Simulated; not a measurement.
The elements of this relaxed trial crystal are hidden behind letters.

```
lattice vectors (Å)
   6.2955    0.0000    0.0000
   0.0000    6.2955    0.0000
   0.0000    0.0000    6.2955
fractional positions
X 0.5000 0.0000 0.5000
X 0.0000 0.5000 0.5000
X 0.5000 0.5000 0.0000
Z 0.0000 0.0000 0.0000
Q 0.2296 0.7704 0.7704
Q 0.7704 0.7704 0.2296
Q 0.7704 0.2296 0.7704
Q 0.2296 0.2296 0.2296
```

All numbers below come from an electronic-structure code, DFT PBE, scalar-relativistic, plane waves, PAW. The final run on the 8-atom cell used 420 eV, a Γ-centred 4×4×4 mesh, 0.02 eV smearing and no spin polarisation.

| Item | Value |
| --- | --- |
| Space group | P-43m (No. 215) |
| Conventional cell | a = 6.296 Å |
| Volume per atom | 31.19 Å³ |
| Density | 3.94 g/cm³ |
| Energy over the elements | −0.712 eV/atom |
| Gap on the 4×4×4 mesh of the 8-atom cell | 2.35 eV |

Energies are uncorrected and count from the elements' standard states at the same level.

Q: X is an s-block element of period 3, Z is an s-block element of period 2 and Q is a p-block element of period 5. Which elements are they?

A: X = Mg, Z = Be, Q = Te, so the formula is Mg3BeTe4. Density times volume gives a mean mass of 3.94 × 31.19/1.6605 = 74.0 u per atom, and this set has 74.0 u. Mg is surrounded by 4 Te at 2.81 Å; Be has 4 Te at 2.50 Å; around Te lie 1 Be at 2.50 Å and 3 Mg at 2.81 Å. Other sets within the hints have nearly the same mass, so mass alone doesn't settle it; this one was computed.

Spin–orbit coupling, which can matter for Te, is left out. Kohn–Sham gaps at this level usually fall short of measured ones. The missing spin–orbit coupling can work the other way here. A later test with randomly moved atoms came back to the same energy, though modes that don't fit the test's cell weren't probed. Another cell of the same search, in Pmn2_1, lies 15 meV/atom lower, so this cell isn't the stable form at this level.

Cost: 3 of the runs behind this (PBE cell relaxation; inputs of 8 to 16 atoms) took 11 s to 5.8 min of wall time each, on one thread of Intel Xeon 6975P-C (Granite Rapids). Launch command: `dft run input.yaml --threads 1 --pin off --max-ram 2560MiB --backend cpu --events-out ev --progress --plain --runs-dir out`. The hosts were shared, and the program was a development build.
